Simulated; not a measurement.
CaClI (Janus 2H monolayer) at its r2SCAN geometry, run at 2 levels of theory. No spin polarisation and no zero-point or thermal motion; the cell was built from a prototype and may be hypothetical.

The LDA input:
```yaml
crystal:
  lattice:
    - [4.1452616922, 0.0, 0.0]
    - [-2.0726308461, 3.5899019307, 0.0]
    - [0.0, 0.0, 31.2117701584]
  atoms:
    - { symbol: Ca, position: [0.3333333333, 0.6666666667, 0.2941141576] }
    - { symbol: Cl, position: [0.6666666667, 0.3333333333, 0.3421604077] }
    - { symbol: I, position: [0.6666666667, 0.3333333333, 0.228783708] }
  periodic: [true, true, false]
kpoints:
  mp_grid: { grid: [12, 12, 1] }
  band_path:
    path:
      - [0.0, 0.0, 0.0]
      - [0.5, 0.0, 0.0]
      - [0.3333333333, 0.3333333333, 0.0]
      - [0.0, 0.5, 0.0]
    npoints: 1
hamiltonian:
  xc: lda
scf:
  occupations: { method: fixed }
  n_extra_bands: 4
output:
  forces: true
  stress: true
  eigenvalues: true
```

Main results, then, where recorded, the levels near the gap in eV from the Fermi energy (columns number the bands from 0), one row a point of the path (Γ, M, K, M):
```
Crystal: 3 atoms, lattice volume = 464.465 Å³
Symmetry: 6 space group operations
Space group: P3m1 (ITA 156)
```
```
Basis set: ecut = 420 eV, 8913 PW (Γ)
Bands: 21, of which v1, the nominal top of the filled ones, is band 17 counted from 1 (16 counted from 0)
k-points: 19 of 144 (time reversal used)
Free energy (F): -10178.038138 eV
Fermi energy:    -6.596396 eV
--- Forces (eV/Å), atoms counted from 1 ---
  atom   1  Ca      0.00000      0.00000    -0.00032
  atom   2  Cl      0.00000      0.00000    -0.34359
  atom   3  I       0.00000      0.00000      0.34383
--- 2D stress c σ (N/m, compression-positive) ---
       -1.670452       0.000000       0.000000
        0.000000      -1.670452       0.000000
        0.000000       0.000000       0.000000
  P = ½ c Tr σ = -1.6705 N/m
```
```tsv
band_13	band_14	band_15	band_16	band_17	band_18	band_19
-2.457	-1.131	0.000	0.000	3.459	4.119	4.530
-2.603	-2.409	-0.801	-0.586	2.870	4.896	5.181
-2.788	-1.923	-1.761	-0.768	3.359	4.653	5.288
-2.603	-2.409	-0.801	-0.586	2.870	4.896	5.181
```

The LDA gap is indirect, 2.87 eV (Γ to M), below the direct gap of 3.46 eV at M.

Task: In the first input these blocks are replaced (the band path and keys that only write files left aside):
```yaml
kpoints:
  mp_grid: { grid: [6, 6, 1] }
hamiltonian:
  xc: hse06
```
What comes out?

Result:
```
Basis set: ecut = 420 eV, 8913 PW (Γ)
Bands: 21, of which v1, the nominal top of the filled ones, is band 17 counted from 1 (16 counted from 0)
k-points: 7 of 36 (time reversal used)
Exchange kernel: α = 0.2500, screened, ω = 0.2079 Å⁻¹, Wigner–Seitz truncation, v(0) = 1046.8431 eV·Å³, q-mesh 6×6×1
hybrid outer 1: dexx = +7.722e-3 eV, tail = 1.48e-5 eV
hybrid outer 2: dexx = +3.232e-7 eV, tail = 6.14e-9 eV, Δε = 2.97e-3 eV, ΔF = 1.05e-2 eV/Å
hybrid outer 3: dexx = +2.067e-10 eV, tail = 9.44e-11 eV, Δε = 2.60e-5 eV, ΔF = 1.87e-4 eV/Å
Free energy (F): -10421.276347 eV
Fermi energy:    -7.020286 eV
--- Forces (eV/Å), atoms counted from 1 ---
  atom   1  Ca      0.00000      0.00000    -0.00541
  atom   2  Cl      0.00000      0.00000    -0.02261
  atom   3  I       0.00000      0.00000      0.02794
--- 2D stress c σ (N/m, compression-positive) ---
        0.118842       0.000000       0.000000
        0.000000       0.118842       0.000000
        0.000000       0.000000       0.000000
  P = ½ c Tr σ = 0.1188 N/m
```
```tsv
band_13	band_14	band_15	band_16	band_17	band_18	band_19
-2.889	-1.292	0.000	0.000	4.597	5.551	5.990
-3.051	-2.626	-0.919	-0.645	4.063	6.295	6.724
-3.249	-2.068	-1.923	-0.879	4.623	6.175	6.732
-3.051	-2.626	-0.919	-0.645	4.063	6.295	6.724
```
HSE06 gives an indirect gap of 4.06 eV, from Γ to M; the least direct gap is 4.60 eV at Γ. The mean stress, +0.1 N/m, is small, and the program warns that its thresholds are loose for a hybrid's stress.

The hybrids run on coarser meshes, which limits their stresses and small splittings of levels.

Totals of different functionals can't be compared.

No spin-orbit coupling is included; it can move band edges with weight on the heavy atoms by tenths of an eV.

The meshes of the hybrids are coarse, so their gaps aren't converged to the digits shown.

Timing: 5 timed runs behind this (inputs of 3 atoms) took 12 s to 6.8 min of wall time each (median 68 s), on 4 threads of Intel Xeon at 2.5 GHz (Skylake/Cascade Lake). For example: LDA single point, 12 s; r2SCAN relaxation, 69 s; HSE06 single point, 6.8 min. Launch command: `dft run input.yaml --threads 4 --pin off --max-ram 5529MiB --backend cpu --events-out ev --progress --plain --runs-dir out`. The times give a sense of scale, and aren't a controlled comparison. The hosts were shared, so the times are rough. The program was a development build.
